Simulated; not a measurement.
# CrN (Pm-3m): further runs, part 2 of 3

Earlier steps stand in the parts before.

### Step 3. Band structure, PBE+U, collinear spin, ferromagnetic start

input.yaml reads:

```yaml
crystal:
  lattice:
    - [2.60647773, 0.0, 0.0]
    - [0.0, 2.60647773, 0.0]
    - [0.0, 0.0, 2.60647773]
  atoms:
    - { symbol: Cr, position: [0.0, 0.0, 0.0], spin: 3.0 }
    - { symbol: "N", position: [0.5, 0.5, 0.5] }
hamiltonian:
  xc: pbe
  pseudopotentials: { kind: paw }
  hubbard: { sites: [{ species: Cr, l: d, u_eff: 5.0 }] }
magnetization:
  spin_polarized: true
kpoints:
  mp_grid: { grid: [10, 10, 10] }
  band_path:
    path:
      - [[0.0, 0.0, 0.0], [0.0, 0.5, 0.0], [0.5, 0.5, 0.0], [0.0, 0.0, 0.0], [0.5, 0.5, 0.5], [0.0, 0.5, 0.0]]
      - [[0.5, 0.5, 0.0], [0.5, 0.5, 0.5]]
    npoints: 14
scf:
  occupations: { method: fermi_dirac, width: 0.05 }
  n_extra_bands: 6
output:
  forces: true
  stress: true
  eigenvalues: true
  fatbands: false
```

Potentials or basis: built-in PAW.

On the command line:

```bash
$ dft run input.yaml --threads 2 --pin off --max-ram 5632MiB --backend cpu --events-out ev --progress --plain --runs-dir out
```

Output:

```text
Warning: RAYON_NUM_THREADS=2 ignored (pool sized by the plan → 2); use --threads N
Cr: projections on atomic orbitals take those of the free atom [Ne] 3s2 3p6 3d5 4s1, of charge +0.00 (hamiltonian.pseudopotentials.projection_atoms); the dataset's partial waves leave at most 7.0e-7 of an orbital's norm unspanned inside its sphere
N: projections on atomic orbitals take those of the free atom [He] 2s2 2p3, of charge +0.00 (hamiltonian.pseudopotentials.projection_atoms); the dataset's partial waves leave at most 9.3e-9 of an orbital's norm unspanned inside its sphere
scf.n_extra_bands = 6 over 10 filled bands (N_el = 19.0): the run solves 16 bands
Engine: dft, aarch64-unknown-linux-gnu
Pseudopotentials: kind: paw
Pseudopotential: Cr, paw, valence charge 14, recommended cutoff 420 eV (normal), Cr.paw
Pseudopotential: N, paw, valence charge 5, recommended cutoff 420 eV (normal), N.paw
Functional definition: PBE
  parameter kappa = 0.804
  parameter beta = 0.06672455060314922
  exchange = pbe_x(kappa = kappa, mu = beta*pi^2/3)
  correlation = pbe_c(beta = beta)
Crystal: 2 atoms, lattice volume = 17.708 Å³
Basis set: ecut = 420 eV, 341 PW (Γ), exchange–correlation on 36×36×36 points (8 copies of the dense FFT grid, shifted against one another)
Bands: 16, of which v1, the nominal top of the filled ones, is band 10 counted from 1 (9 counted from 0)
Symmetry: 48 space group operations
Space group: Pm-3m (ITA 221), of the structure as read, at distance tolerance 2.6e-5 Å
Magnetic group: BNS 221.92 (UNI 1594), of the structure as read, at distance tolerance 2.6e-5 Å
k-points: 56 of 1000
Non-local potential: Cr, projectors of the file, l = 0: 3, l = 1: 2, l = 2: 3, l = 3: 1
Non-local potential: N, projectors of the file, l = 0: 2, l = 1: 2, l = 2: 1
PAW form: soft (Blöchl's): semilocal exchange-correlation on the pseudo side does not see the compensation charge
PAW one-centre angular grid: Cr, 590 points (default); XC on 64 Gauss nodes
PAW one-centre angular grid: N, 110 points (default); XC on 64 Gauss nodes
Initial density: superposition of atomic densities (chi_scale 0.1, normalization cell, long waves kept (reshape's long-wave potential 0.00 eV rms))
Starting moments: Σ|m| = 3 μB on 1 of 2 sites
Initial wavefunctions: pseudopotential atomic-orbital guess
Functional: x = pbe(κ = 0.804, μ = 0.2195149727645171), c = pbe(β = 0.06672455060314922)
SCF iter   1: F=—  HF=-3757.022341 eV  |F-HF|=—  |Δ(HF+E_count)|=         —  Δρ=8.48e-2 (↑5.31e-2 ↓8.48e-2)  dr2=3.30e0  dr2_m=2.39e-1  M=3.000 μB ∫|m|=3.602 μB  β_m=1.00  ethr=3.10e-3  ⟨swp⟩=3.4  Hψ=7306  notcnv=0
preconditioner: auto → none  [metal: Δε(μ)=0.064 eV  Ē_g=13.415 eV  σ=0.050 eV  W_gap=0.31  n_scr=6 (ndim 8)  ℏωp=29.3 eV  f_vac=0.000  D(μ)=1.02/eV (n_scr^D=6)  sad-step TF]
SCF iter   2: F=—  HF=-3757.100392 eV  |F-HF|=—  |Δ(HF+E_count)|=   7.81e-2  Δρ=4.18e-2 (↑2.99e-2 ↓4.18e-2)  dr2=2.19e-1  dr2_m=1.64e-1  M=3.003 μB ∫|m|=4.108 μB  β_m=1.00  ethr=3.10e-3  ⟨swp⟩=2.7  Hψ=3828  notcnv=0  defer=159
SCF iter   3: F=—  HF=-3757.152674 eV  |F-HF|=—  |Δ(HF+E_count)|=   5.23e-2  Δρ=1.92e-2 (↑1.92e-2 ↓1.40e-2)  dr2=3.87e-2  dr2_m=2.36e-2  M=3.006 μB ∫|m|=4.310 μB  β_m=1.00  ethr=1.15e-3  ⟨swp⟩=2.0  Hψ=2449  notcnv=0  defer=162
SCF iter   4: F=—  HF=-3757.231435 eV  |F-HF|=—  |Δ(HF+E_count)|=   7.88e-2  Δρ=5.33e-3 (↑3.92e-3 ↓5.33e-3)  dr2=5.03e-3  dr2_m=2.01e-3  M=3.003 μB ∫|m|=4.376 μB  β_m=0.30  ethr=2.04e-4  ⟨swp⟩=2.2  Hψ=3339  notcnv=0  defer=166
Mixer restart at iter 4: flushing history
spin-set hold released at iteration 4 (site moments contracting): the magnetisation degrees of freedom join the quasi-Newton model from the next iteration; the mixer history was flushed
SCF iter   5: F=—  HF=-3757.306786 eV  |F-HF|=—  |Δ(HF+E_count)|=   7.54e-2  Δρ=8.44e-3 (↑8.44e-3 ↓2.97e-3)  dr2=6.10e-3  dr2_m=5.03e-3  M=3.008 μB ∫|m|=4.428 μB  β_m=0.65  ethr=2.65e-5  ⟨swp⟩=2.4  Hψ=3116  notcnv=0  defer=168
SCF iter   6: F=—  HF=-3757.398905 eV  |F-HF|=—  |Δ(HF+E_count)|=   9.21e-2  Δρ=1.17e-2 (↑1.17e-2 ↓1.01e-2)  dr2=8.24e-2  dr2_m=1.66e-3  M=3.000 μB ∫|m|=4.419 μB  β_m=0.59  ethr=2.65e-5  ⟨swp⟩=2.2  Hψ=3480  notcnv=0  defer=169
SCF iter   7: F=—  HF=-3757.397719 eV  |F-HF|=—  |Δ(HF+E_count)|=   1.19e-3  Δρ=3.31e-3 (↑3.31e-3 ↓1.15e-3)  dr2=1.03e-3  dr2_m=7.68e-4  M=3.005 μB ∫|m|=4.506 μB  β_m=0.63  ethr=2.65e-5  ⟨swp⟩=2.3  Hψ=3332  notcnv=0  defer=170
SCF iter   8: F=—  HF=-3757.398075 eV  |F-HF|=—  |Δ(HF+E_count)|=   3.56e-4  Δρ=1.33e-3 (↑1.33e-3 ↓9.60e-4)  dr2=7.15e-5  dr2_m=1.91e-4  M=3.004 μB ∫|m|=4.507 μB  β_m=0.71  ethr=5.40e-6  ⟨swp⟩=1.5  Hψ=2081  notcnv=0  defer=170
SCF iter   9: F=—  HF=-3757.398167 eV  |F-HF|=—  |Δ(HF+E_count)|=   9.16e-5  Δρ=2.87e-4 (↑2.87e-4 ↓9.88e-5)  dr2=9.40e-6  dr2_m=5.67e-6  M=3.004 μB ∫|m|=4.511 μB  β_m=0.80  ethr=3.76e-7  ⟨swp⟩=2.1  Hψ=2677  notcnv=0  defer=170
SCF iter  10: F=—  HF=-3757.398169 eV  |F-HF|=—  |Δ(HF+E_count)|=   2.28e-6  Δρ=4.83e-5 (↑4.83e-5 ↓2.90e-5)  dr2=3.36e-7  dr2_m=1.67e-7  M=3.003 μB ∫|m|=4.512 μB  β_m=0.90  ethr=4.94e-8  ⟨swp⟩=2.2  Hψ=2203  notcnv=0  defer=170
SCF iter  11: F=-3757.398169 eV  HF=-3757.398169 eV  |F-HF|=3.83e-8  |Δ(HF+E_count)|=   2.59e-7  Δρ=2.23e-5 (↑2.23e-5 ↓2.20e-6)  dr2=7.89e-8  dr2_m=2.21e-8  M=3.003 μB ∫|m|=4.512 μB  ethr=5.26e-10  ⟨swp⟩=6.2  Hψ=7244  notcnv=0
SCF 1 converged in 11 iterations: F = -3757.398169 eV  dr2 = 7.89e-8
Symmetry: 12 space group operations
k-points: 116 of 1000
Initial density: read from a saved state, or passed on in memory by an earlier SCF of this step, an earlier step, the calling program or the single point that the run made first
Starting moments: Σ|m| = 3 μB on 1 of 2 sites; this step starts from the density that it was given
SCF iter   1: F=—  HF=-3756.902713 eV  |F-HF|=—  |Δ(HF+E_count)|=         —  Δρ=6.93e-2 (↑6.93e-2 ↓2.38e-4)  dr2=5.91e-1  dr2_m=1.94e-1  M=3.000 μB ∫|m|=4.107 μB  ethr=5.26e-6  ⟨swp⟩=1.0  Hψ=22857  notcnv=0
preconditioner: auto → none  [metal: Δε(μ)=0.005 eV  Ē_g=13.822 eV  σ=0.050 eV  W_gap=0.03  n_scr=6 (ndim 8)  ℏωp=29.3 eV  f_vac=0.000  D(μ)=0.65/eV (n_scr^D=6)]
SCF iter   2: F=—  HF=-3757.379624 eV  |F-HF|=—  |Δ(HF+E_count)|=         —  Δρ=7.28e-3 (↑7.28e-3 ↓3.99e-3)  dr2=1.73e-2  dr2_m=1.22e-3  M=3.001 μB ∫|m|=4.438 μB  ethr=5.26e-6  ⟨swp⟩=1.0  Hψ=18574  notcnv=0
SCF iter   3: F=—  HF=-3757.397852 eV  |F-HF|=—  |Δ(HF+E_count)|=   1.82e-2  Δρ=1.16e-3 (↑1.16e-3 ↓4.73e-4)  dr2=3.65e-4  dr2_m=4.23e-5  M=3.003 μB ∫|m|=4.507 μB  ethr=5.26e-6  ⟨swp⟩=1.0  Hψ=10277  notcnv=0
SCF iter   4: F=—  HF=-3757.398171 eV  |F-HF|=—  |Δ(HF+E_count)|=   3.19e-4  Δρ=1.96e-4 (↑1.96e-4 ↓6.36e-5)  dr2=1.03e-5  dr2_m=8.15e-7  M=3.003 μB ∫|m|=4.512 μB  ethr=1.92e-6  ⟨swp⟩=1.0  Hψ=9004  notcnv=0
SCF iter   5: F=—  HF=-3757.398170 eV  |F-HF|=—  |Δ(HF+E_count)|=   1.80e-6  Δρ=2.96e-5 (↑2.96e-5 ↓2.60e-5)  dr2=2.58e-7  dr2_m=3.30e-8  M=3.003 μB ∫|m|=4.512 μB  ethr=5.42e-8  ⟨swp⟩=1.0  Hψ=8422  notcnv=0
SCF iter   6: F=-3757.398169 eV  HF=-3757.398169 eV  |F-HF|=2.52e-10  |Δ(HF+E_count)|=   6.71e-8  Δρ=4.00e-6 (↑4.00e-6 ↓8.93e-7)  dr2=2.39e-9  dr2_m=7.47e-10  M=3.003 μB ∫|m|=4.512 μB  ethr=5.26e-10  ⟨swp⟩=1.0  Hψ=8535  notcnv=0
SCF iter   7: F=-3757.398169 eV  HF=-3757.398169 eV  |F-HF|=2.38e-10  |Δ(HF+E_count)|=  2.82e-11  Δρ=3.99e-6 (↑3.99e-6 ↓9.01e-7)  dr2=2.37e-9  dr2_m=7.48e-10  M=3.003 μB ∫|m|=4.512 μB  ethr=1.26e-11  ⟨swp⟩=1.0  Hψ=10650  notcnv=0
SCF 2 converged in 7 iterations: F = -3757.398169 eV  dr2 = 2.37e-9
an SCF from another whole filling of 1 corrected shell (2 electrons), with 36 of the crystal's symmetry operations given up (116 k-points in place of 56), reached no lower state that the run goes on to. This is no proof of a minimum. Whole fillings of corrected shells: 1 of 1 tried, 0 with no close
NSCF: frozen V_eff on 86 k-points
SCF converged after 11 iterations
Magnetization: 3.0034 μB (11.0017 up, 7.9983 down)
Absolute magnetization: 4.5122 μB (∫|ρ↑−ρ↓|, with the PAW one-centre terms)
Spin contamination: 0.4993 ħ² per cell (⟨S²⟩ above its minimum at these occupations)
Per-site moments (μB) at R_I (Å): [(3.258085209785648, 0.9311263205385888), (-0.740220208305233, 0.9311263205385888)]
Free energy (F): -3757.398169 eV
Harris-Foulkes:  -3757.398169 eV  (|F-HF|=3.83e-8)
Internal energy: -3757.391478 eV  (E = F + TS)
E sigma→0 (E₀):  -3757.394824 eV
Entropy (-TS):   -0.006691 eV (-3.346 meV/atom)
Fermi energy:    16.680988 eV
--- Per-component energies (eV) ---
  E_band       = -135.906802
  E_kinetic    = 474.297906
  E_local      = -1379.059098  (includes V_loc(G=0)·N_el)
  E_nonlocal   = 132.098424
  E_hartree    = 581.103148
  E_xc         = -199.427399
  E_vxc        = -254.087119  (∫ρ·V_xc dr)
  E_hubbard    = 2.552020  (on-site DFT+U / exact-exchange correction)
  E_vhub       = -6.682240  (the Hubbard potential's part of the band-sum identity)
  E_paw        = -1326.764950  (= ΣΔE_a)
  E_vpaw       = -264.671948  (= ΣTr[D̂ρ^β])
  E_aug_tail   = 0.000544  (compensation charges beyond the density's cutoff)
  E_ewald      = -2042.192072
  E_smearing   = -0.006691  (= −TS)
  E_closure    = -0.000000  (closes the sum)
  Σ components = -3757.398169   (vs F -3757.398169, Δ=0.00e0)
--- Forces (eV/Å), atoms counted from 1 ---
  atom   1  Cr    -0.00000000     0.00000000     0.00000000
  atom   2  N      0.00000000    -0.00000000     0.00000000
  max |Σ_I F_I| component: 6.57e-30 eV/Å
--- Stress (GPa, compression-positive) ---
       28.765684      -0.000000       0.000000
       -0.000000      28.765684       0.000000
        0.000000       0.000000      28.765684
  P = ⅓ Tr σ = 28.7657 GPa (287.657 kbar)
--- Band table (eV; the first three rows and the last of 112) ---
  k-point 0 ↑: bands = ["-55.8024", "-26.9842", "-26.9842", "-26.9842", "0.3104", "10.8260", "10.8260", "15.8575", "15.8575", "15.8575", "16.7062", "16.7062", "16.7062", "22.5897", "32.8512", "32.8512"]
  k-point 1 ↑: bands = ["-55.7981", "-27.0267", "-26.9806", "-26.9806", "0.4793", "10.8223", "10.8821", "15.1884", "15.1884", "15.8722", "16.1938", "17.4216", "17.4216", "23.1322", "32.7128", "32.8905"]
  k-point 2 ↑: bands = ["-55.7910", "-27.1353", "-26.9712", "-26.9712", "0.9570", "10.5377", "11.0326", "14.3398", "14.3398", "15.5232", "15.9108", "18.4074", "18.4074", "24.1668", "32.3253", "32.5927"]
  k-point 55 ↓: bands = ["-51.9341", "-23.6260", "-23.6260", "-23.6260", "4.3040", "11.1451", "11.1451", "11.1451", "23.6773", "23.6773", "23.6773", "24.2847", "24.2847", "26.0871", "26.0871", "26.0871"]
Occupation matrices written to <dir>
```

Wall time 20 s (2 threads of Arm Neoverse N1, shared host); peak memory 0.46 GiB.

Results:

```
Free energy            : -3757.3982 eV
Pressure               : 28.8 GPa
Band gap on the k mesh : none (metal or under the smearing width)
Net moment             : 3.00 μB per cell
Absolute moment        : 4.51 μB per cell
Site moments           : Cr +3.26; N -0.74 μB
```

Levels at the corners of the path, in eV from the Fermi level:
Spin up:
```tsv
point	band 7	band 8	band 9	band 10	band 11	band 12	band 13	band 14	band 15	band 16
Γ	-5.85	-0.82	-0.82	-0.82	0.03	0.03	0.03	5.91	16.17	16.17
X	-5.23	-3.61	-3.61	-0.67	-0.18	3.49	3.49	9.59	12.70	14.47
M	-4.67	-4.67	-1.95	-1.95	-1.01	-0.54	1.35	8.37	14.29	14.29
Γ	-5.85	-0.82	-0.82	-0.82	0.03	0.03	0.03	5.91	16.17	16.17
R	-7.33	-7.33	-0.94	-0.94	3.43	3.43	3.43	7.54	7.54	7.54
X	-5.23	-3.61	-3.61	-0.67	-0.18	3.49	3.49	9.59	12.70	14.47
M	-4.67	-4.67	-1.95	-1.95	-1.01	-0.54	1.35	8.37	14.29	14.29
R	-7.33	-7.33	-0.94	-0.94	3.43	3.43	3.43	7.54	7.54	7.54
```
Spin down:
| point | band 4 | band 5 | band 6 | band 7 | band 8 | band 9 | band 10 | band 11 | band 12 | band 13 |
| --- | --- | --- | --- | --- | --- | --- | --- | --- | --- | --- |
| Γ | -40.00 | -16.97 | -1.05 | -1.05 | -1.05 | 2.05 | 2.05 | 5.72 | 5.72 | 5.72 |
| X | -39.96 | -14.88 | -7.20 | -1.54 | -1.54 | 2.98 | 5.93 | 6.48 | 6.58 | 6.58 |
| M | -39.92 | -13.85 | -5.12 | -5.12 | 0.00 | 2.53 | 4.39 | 4.39 | 4.41 | 7.52 |
| Γ | -40.00 | -16.97 | -1.05 | -1.05 | -1.05 | 2.05 | 2.05 | 5.72 | 5.72 | 5.72 |
| R | -40.31 | -12.38 | -5.54 | -5.54 | -5.54 | 7.00 | 7.00 | 7.00 | 7.60 | 7.60 |
| X | -39.96 | -14.88 | -7.20 | -1.54 | -1.54 | 2.98 | 5.93 | 6.48 | 6.58 | 6.58 |
| M | -39.92 | -13.85 | -5.12 | -5.12 | 0.00 | 2.53 | 4.39 | 4.39 | 4.41 | 7.52 |
| R | -40.31 | -12.38 | -5.54 | -5.54 | -5.54 | 7.00 | 7.00 | 7.00 | 7.60 | 7.60 |

Eigenvalues of the final occupation matrices:
| site | spin | trace | eigenvalues |
| --- | --- | --- | --- |
| site 1 | 1 | 4.24 | 0.77 0.77 0.77 0.96 0.96 |
| site 1 | 2 | 0.47 | 0.04 0.04 0.13 0.13 0.13 |

Caveat: the magnetic or orbital state may not be the lowest; the pressure on the cell as given is tens of GPa; the pressure holds a Pulay correction of +0.5 GPa for the finite cutoff; a cell with one magnetic atom can't hold antiferromagnetic order, which such compounds often take.

### Step 4. Band structure, PBE+U, collinear spin, ferromagnetic start

Edit input.yaml of step 3 so:

```diff
@@ -11,3 +11,3 @@
   pseudopotentials: { kind: paw }
-  hubbard: { sites: [{ species: Cr, l: d, u_eff: 5.0 }] }
+  hubbard: { sites: [{ species: Cr, l: d, u_eff: 6.0 }] }
 magnetization:
```

On the command line:

```bash
$ dft run input.yaml --threads 2 --pin off --max-ram 5632MiB --backend cpu --events-out ev --progress --plain --runs-dir out
```

Wall time 24 s (2 threads of Arm Neoverse N1, shared host); peak memory 0.46 GiB.

It converged, with:

* Free energy: -3756.9055 eV
* Pressure: 33.4 GPa
* Band gap on the k mesh: none (metal or under the smearing width)
* Net moment: 3.00 μB per cell
* Absolute moment: 4.68 μB per cell
* Site moments: Cr +3.33; N -0.82 μB

Levels at the corners of the path, in eV from the Fermi level:
Spin up:
```csv
point,band 8,band 9,band 10,band 11,band 12,band 13,band 14,band 15
Γ,-0.98,-0.98,-0.98,0.19,0.19,0.19,6.06,16.32
X,-3.70,-3.70,-0.83,-0.25,3.58,3.58,9.73,12.86
M,-4.52,-2.12,-2.12,-1.27,-0.58,1.52,8.52,14.44
Γ,-0.98,-0.98,-0.98,0.19,0.19,0.19,6.06,16.32
R,-7.40,-1.20,-1.20,3.50,3.50,3.50,7.66,7.66
X,-3.70,-3.70,-0.83,-0.25,3.58,3.58,9.73,12.86
M,-4.52,-2.12,-2.12,-1.27,-0.58,1.52,8.52,14.44
R,-7.40,-1.20,-1.20,3.50,3.50,3.50,7.66,7.66
```
Spin down:
| point | band 5 | band 6 | band 7 | band 8 | band 9 | band 10 | band 11 | band 12 |
| --- | --- | --- | --- | --- | --- | --- | --- | --- |
| Γ | -16.92 | -1.02 | -1.02 | -1.02 | 2.76 | 2.76 | 6.47 | 6.47 |
| X | -14.84 | -7.06 | -1.38 | -1.38 | 3.71 | 6.68 | 7.14 | 7.18 |
| M | -13.73 | -5.05 | -5.05 | 0.02 | 3.17 | 5.02 | 5.11 | 5.11 |
| Γ | -16.92 | -1.02 | -1.02 | -1.02 | 2.76 | 2.76 | 6.47 | 6.47 |
| R | -12.36 | -5.32 | -5.32 | -5.32 | 7.55 | 7.55 | 7.55 | 8.37 |
| X | -14.84 | -7.06 | -1.38 | -1.38 | 3.71 | 6.68 | 7.14 | 7.18 |
| M | -13.73 | -5.05 | -5.05 | 0.02 | 3.17 | 5.02 | 5.11 | 5.11 |
| R | -12.36 | -5.32 | -5.32 | -5.32 | 7.55 | 7.55 | 7.55 | 8.37 |

Eigenvalues of the final occupation matrices:
| site | spin | trace | eigenvalues |
| --- | --- | --- | --- |
| site 1 | 1 | 4.30 | 0.79 0.79 0.79 0.97 0.97 |
| site 1 | 2 | 0.43 | 0.04 0.04 0.12 0.12 0.12 |

Caveat: the magnetic or orbital state may not be the lowest; the pressure on the cell as given is tens of GPa; the pressure holds a Pulay correction of +0.5 GPa for the finite cutoff; a cell with one magnetic atom can't hold antiferromagnetic order, which such compounds often take.

(Continued in part 3 of 3.)
